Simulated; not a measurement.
The calculation used DFT PBE, scalar-relativistic, plane waves, PAW. Settings: cutoff 420 eV, Γ-centred meshes spaced at most about 0.3 Å⁻¹, and about 0.25 Å⁻¹ or finer for metals (2π included), Gaussian smearing. No spin polarisation.

All energies are static (0 K, no zero-point motion).

Two relaxed structures of Zn₂S:

A.

```
Zn S
1.0
     3.92552    0.00000    0.00000
    -1.96276    3.39960    0.00000
     0.00000    0.00000    8.98086
Zn S
4 2
Cartesian
  0.0000 2.2664 7.8533
  1.9628 1.1332 1.9580
  1.9628 1.1332 4.5815
  0.0000 0.0000 2.9296
  0.0000 2.2664 5.4859
  1.9628 1.1332 8.6247
```

B.

```
Zn S
1.0
     3.51188    0.00000    0.00000
     0.00000    3.51188    0.00000
     0.00000    0.00000    8.48374
Zn S
4 2
Direct
  0.50000 0.00000 0.65484
  0.00000 0.50000 0.34516
  0.00000 0.50000 0.95705
  0.50000 0.00000 0.04295
  0.00000 0.50000 0.66655
  0.50000 0.00000 0.33345
```

Task: Which would you expect to be lower, and how large is the difference?

Result: A is lower, by 75 meV/atom. A has space group P3m1 (No. 156), 20.0 Å³/atom and no gap on its mesh; B has space group P4/nmm (No. 129), 17.4 Å³/atom and no gap. Counting S atoms around Zn (those within 1.25 times the shortest such distance or 1.15 times the sum of covalent radii, 1.27 where that leaves under three; a plus sign parts nearer from farther groups; the shortest distance is added where it exceeds 1.18 times the sum of covalent radii; a slash parts the counts of unlike sites), A has Zn 1/3/4/3+3 from 3.4 Å and B has Zn 1/4+1. The lower one is the more open, so pressure narrows the difference. In A, Zn on its first site is surrounded by 4 S at 2.37–2.39 Å and 12 Zn at 3.83–3.98 Å; around Zn on its second site lie 1 S at 2.31 Å, 3 Zn at 2.47 Å and 1 Zn at 2.62 Å; S on its first site has 4 Zn at 2.37–2.44 Å; 3 more sites not described. In B, around Zn on its first site lie 4 S at 2.49 Å, 1 S at 2.73 Å, 1 Zn at 3.29 Å and 12 Zn at 3.51–3.62 Å; Zn on its second site is surrounded by 1 S at 2.46 Å and 4 Zn at 2.59 Å; around S lie 5 Zn at 2.46–2.49 Å and 1 Zn at 2.73 Å. Origin: A, invented, then shaken at random and relaxed again; B, invented. The lowest form computed isn't among them: it has space group C2 (No. 5), 19.8 Å³/atom and lies 80 meV/atom below the best shown.

Cells relaxed within their symmetry can be saddle points. Some structure types and database cells were kept out of the candidates from the start, so a known form may be missing.
